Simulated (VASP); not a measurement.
# VASP 6.6.1 run: AgBr

INCAR

```
ISMEAR = -1
LCHARG = .FALSE.
SIGMA = 0.02
PREC = Accurate
LWAVE = .FALSE.
ISIF = 2
GGA = PE
NSW = 0
LASPH = .TRUE.
NELM = 59
LREAL = .FALSE.
NBANDS = 16
EDIFF = 1E-7
ENCUT = 520
IBRION = -1
```

KPOINTS

```
KPOINTS created by Atomic Simulation Environment
0
Gamma
4 4 4
0 0 0
```

POSCAR

```
Ag Br
 1.0000000000000000
    -0.0000000000000000    5.4664700000000002    5.4664700000000002
     5.4664700000000002   -0.0000000000000000    5.4664700000000002
     5.4664700000000002    5.4664700000000002    0.0000000000000000
 Ag  Br
   1   1
Cartesian
 -0.0000000000000000 -0.0000000000000000 -0.0000000000000000
  5.4664700000000002  5.4664700000000002  5.4664699999999993
```

The recommended PBE PAW datasets give the neutral cell 18 valence electrons.

Command

```
mpirun -np 1 vasp_std
```

OSZICAR

```
N       E                     dE             d eps       ncg     rms          rms(c)
DAV:   1     0.104965420425E+03    0.10497E+03   -0.51490E+03   256   0.755E+02
DAV:   2     0.741515160170E+01   -0.97550E+02   -0.87110E+02   360   0.136E+02
DAV:   3    -0.335796243712E+01   -0.10773E+02   -0.10736E+02   256   0.517E+01
DAV:   4    -0.350734276193E+01   -0.14938E+00   -0.14934E+00   360   0.666E+00
DAV:   5    -0.350906374173E+01   -0.17210E-02   -0.17210E-02   288   0.722E-01    0.314E+00
DAV:   6    -0.186414853115E+01    0.16449E+01   -0.12893E+00   272   0.470E+00    0.215E+00
DAV:   7    -0.247199724766E+01   -0.60785E+00   -0.15861E+01   264   0.328E+00    0.580E+00
DAV:   8    -0.249734337148E+01   -0.25346E-01   -0.10671E+01   256   0.571E+00    0.245E+00
DAV:   9    -0.225611464491E+01    0.24123E+00   -0.45606E-02   256   0.915E-01    0.227E+00
DAV:  10    -0.229749716421E+01   -0.41383E-01   -0.96122E-04   312   0.145E-01    0.230E+00
...
DAV:  28    -0.128473936046E+01    0.30354E-05   -0.14689E-04   272   0.444E-02    0.918E-02
DAV:  29    -0.128473715173E+01    0.22087E-05   -0.43439E-06   256   0.752E-03    0.900E-02
DAV:  30    -0.128461563642E+01    0.12152E-03   -0.58476E-05   272   0.315E-02    0.473E-02
DAV:  31    -0.128459292518E+01    0.22711E-04   -0.57426E-06   256   0.690E-03    0.346E-02
DAV:  32    -0.128457271976E+01    0.20205E-04   -0.90552E-06   256   0.119E-02    0.163E-02
DAV:  33    -0.128456836433E+01    0.43554E-05   -0.81146E-07   256   0.325E-03    0.762E-03
DAV:  34    -0.128456762490E+01    0.73943E-06   -0.52943E-07   272   0.305E-03    0.520E-03
DAV:  35    -0.128456705703E+01    0.56787E-06   -0.12256E-07   256   0.140E-03    0.354E-04
DAV:  36    -0.128456705461E+01    0.24243E-08   -0.56375E-09   208   0.354E-04
   1 F= -.12845671E+01 E0= -.12832467E+01  d E =-.264073E-02
```

Standard output (part)

```
POSCAR found type information on POSCAR AgBr
 POSCAR found :  2 types and       2 ions
 LDA part: xc-table for (Slater+PW92), standard interpolation
 POSCAR, INCAR and KPOINTS ok, starting setup
 WAVECAR not read
 entering main loop
```

It converged. Results: gap between bands v and c on the k mesh 0.12 eV; least direct gap on the k mesh 0.12 eV; pressure -0.5 GPa. Band v is the last that the valence electrons fill when counted band by band, and c is the next.

Problem. Why shouldn't this run be trusted?

Solution. Cell typed in bohr. On sound settings PBE gives a gap of 0.68 eV on its mesh and a pressure of 1.1 GPa for the intended cell.

The VASP run behind this (2 atoms in its input) took 66 s (wall time) on one MPI rank of Intel Xeon 6975P-C. The host was shared with other jobs, which can slow a run.
